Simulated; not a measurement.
Energy ranking of Sc3Ga2As structures

These are results of an electronic-structure code, DFT PBE, scalar-relativistic, plane waves, PAW, not measurements. Settings: cutoff 420 eV, Γ-centred meshes spaced at most about 0.3 Å⁻¹, and about 0.25 Å⁻¹ or finer for metals (2π included), Gaussian smearing. Spin is collinear in cells that carry moments; the others ran without spin or lost their moments.

The zero of energy is the elements' standard structures at the same level; no fitted shifts are applied.

All energies are static (0 K, no zero-point motion). Only the structures computed here compete, so a lower one can exist. The reference form of As is held partly by dispersion forces, which this level lacks. The magnetic state reached may not be the lowest.

Invented guesses were relaxed alike, and ends that match in structure, energy and magnetic state were merged. ΔE counts from the first row. Coordination counts Ga or Sc atoms around As (for each partner element, those within 1.25 times its shortest distance or 1.15 times the sum of covalent radii, where it is the nearest in units of that sum or under 1.3; a plus sign parts groups by distance over the sum of covalent radii; the shortest distance is added where it exceeds 1.18 times the sum of covalent radii). The ends were matched against large subsets of the Crystallography Open Database and the Materials Project, so a missing match doesn't prove that a structure is unreported.

```json
{"#": "1", "reached from": "Mg3HgAu2 type (P4/mmm)", "type and space group": "P4/mmm (No. 123)", "atoms": "6", "Å³/atom": "19.1", "coordination": "As 8", "ΔE (meV/atom)": "0", "gap on mesh (eV)": "0.00", "moments": "none", "in databases": "no match"}
{"#": "2", "reached from": "Ti3AlC2 type (P6_3/mmc)", "type and space group": "P6_3/mmc (No. 194)", "atoms": "12", "Å³/atom": "21.4", "coordination": "As 6", "ΔE (meV/atom)": "42", "gap on mesh (eV)": "0.00", "moments": "none", "in databases": "no match"}
{"#": "3", "reached from": "ErCo3B2 type (P6/mmm)", "type and space group": "P6/mmm (No. 191)", "atoms": "6", "Å³/atom": "23.5", "coordination": "As 12 from 3.8 Å", "ΔE (meV/atom)": "697", "gap on mesh (eV)": "0.00", "moments": "none", "in databases": "no match"}
{"#": "4", "reached from": "random cell", "type and space group": "P6/mmm (No. 191)", "atoms": "6", "Å³/atom": "32.5", "coordination": "As 2+6", "ΔE (meV/atom)": "1464", "gap on mesh (eV)": "0.00", "moments": "parallel, 0.4 μB", "in databases": "no match"}
```

The lowest: Space group P4/mmm (No. 123), tetragonal, a = 3.483 Å, c = 9.464 Å. Sc on a site of symmetry 4mm has 4 As at 2.88 Å, 4 Ga at 2.99 Å, 1 Sc at 2.99 Å, 1 Sc at 3.24 Å and 4 Sc at 3.48 Å; Sc on a site of symmetry 4/mmm is surrounded by 8 Ga at 2.91 Å, 2 Sc at 3.24 Å and 4 Sc at 3.48 Å; Ga has 8 Sc at 2.91–2.99 Å, 1 Ga at 3.09 Å, 1 As at 3.19 Å and 4 Ga at 3.48 Å; As is surrounded by 8 Sc at 2.88 Å, 2 Ga at 3.19 Å and 4 As at 3.48 Å. Its energy over the elements is −0.70 eV/atom. A negative formation energy is needed for stability but isn't enough: competing phases decide. An observed structure of this formula, if there is one, may be missing.

```
Sc Ga As
1.0
     3.48268    0.00000    0.00000
     0.00000    3.48268    0.00000
     0.00000    0.00000    9.46403
Sc Ga As
3 2 1
Direct
  0.50000 0.50000 0.15818
  0.50000 0.50000 0.50000
  0.50000 0.50000 0.84182
  0.00000 0.00000 0.33675
  0.00000 0.00000 0.66325
  0.00000 0.00000 0.00000
```

The second: Space group P6_3/mmc (No. 194), hexagonal, a = 3.603 Å, c = 22.863 Å. Sc on a site of symmetry 3m is surrounded by 3 As at 2.69 Å, 3 Ga at 2.89 Å and 7 Sc at 3.42–3.60 Å; Sc on a site of symmetry -3m has 6 Ga at 2.89 Å and 6 Sc at 3.60 Å; Ga has 6 Sc at 2.89 Å; As has 6 Sc at 2.69 Å. Counting Ga or Sc atoms around As, the first has As 8 and the second has As 6. Cells relaxed within their symmetry can be saddle points.

```yaml
crystal:
  lattice:
    - [3.60298, 0.00000, 0.00000]
    - [-1.80149, 3.12027, 0.00000]
    - [0.00000, 0.00000, 22.86323]
  atoms:
    - { symbol: Sc, position: [0.66667, 0.33333, 0.32483] }
    - { symbol: Sc, position: [0.33333, 0.66667, 0.82483] }
    - { symbol: Sc, position: [0.33333, 0.66667, 0.67517] }
    - { symbol: Sc, position: [0.66667, 0.33333, 0.17517] }
    - { symbol: Sc, position: [0.00000, 0.00000, 0.50000] }
    - { symbol: Sc, position: [0.00000, 0.00000, 0.00000] }
    - { symbol: Ga, position: [0.33333, 0.66667, 0.41238] }
    - { symbol: Ga, position: [0.66667, 0.33333, 0.91238] }
    - { symbol: Ga, position: [0.33333, 0.66667, 0.08762] }
    - { symbol: Ga, position: [0.66667, 0.33333, 0.58762] }
    - { symbol: As, position: [0.00000, 0.00000, 0.75000] }
    - { symbol: As, position: [0.00000, 0.00000, 0.25000] }
```

Some structure types and database cells were kept out of the candidates from the start, so a known form may be missing.
